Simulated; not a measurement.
# Is this Pd2PtS6 structure a true minimum?

The cell was found from a structure generator's guess, not taken from experiment.

All numbers below come from DFT PBE, scalar-relativistic, plane waves, PAW. Settings: cutoff 420 eV, Γ-centred mesh 6×6×6 on the computed 9-atom cell, Gaussian smearing of 0.02 eV; no spin polarisation.

The cell below (9 atoms, space group P-31m (No. 162)) is relaxed within its symmetry.

```
CELL_PARAMETERS angstrom
6.17050 0.00000 0.00000
-3.08525 5.34381 0.00000
0.00000 0.00000 6.27309
ATOMIC_POSITIONS crystal
Pd 0.66667 0.33333 0.00000
Pd 0.33333 0.66667 0.00000
Pt 0.00000 0.00000 0.00000
S 0.66688 0.66688 0.19700
S 0.33312 0.00000 0.19700
S 0.00000 0.33312 0.19700
S 0.00000 0.66688 0.80300
S 0.66688 0.00000 0.80300
S 0.33312 0.33312 0.80300
```

For the test it was strained at random (σ = 1.5 % a component), the atoms were moved at random (σ = 0.15 Å), and all was relaxed again on a coarse 3×3×2 mesh (in the run’s order of axes) with 0.10 eV smearing, with no symmetry imposed.

Weakly bound directions are ill-defined at this level, which has no dispersion term. These runs have no spin–orbit coupling, which can matter for Pt.

Q: Is the structure stable against such a distortion?

A: It returns, within 1 meV/atom of the unmoved cell on that mesh and with the same symmetry when read at 0.1 Å (C2/m at 0.01 Å, so small strains and shifts remain). No instability shows in this cell; modes of other wave vectors, which need another repeat, aren't tested.

Wall-clock times with 9 atoms in the input, where recorded: PBE single point, 2.4 s; PBE cell relaxation (2 runs), 25 to 36 s each. They ran on one thread of Intel Xeon 6975P-C (Granite Rapids). Launch command: `dft run input.yaml --threads 1 --pin off --max-ram 2560MiB --backend cpu --events-out ev --progress --plain --runs-dir out`. This isn't a like-for-like benchmark. The hosts were shared, and the program was a development build.
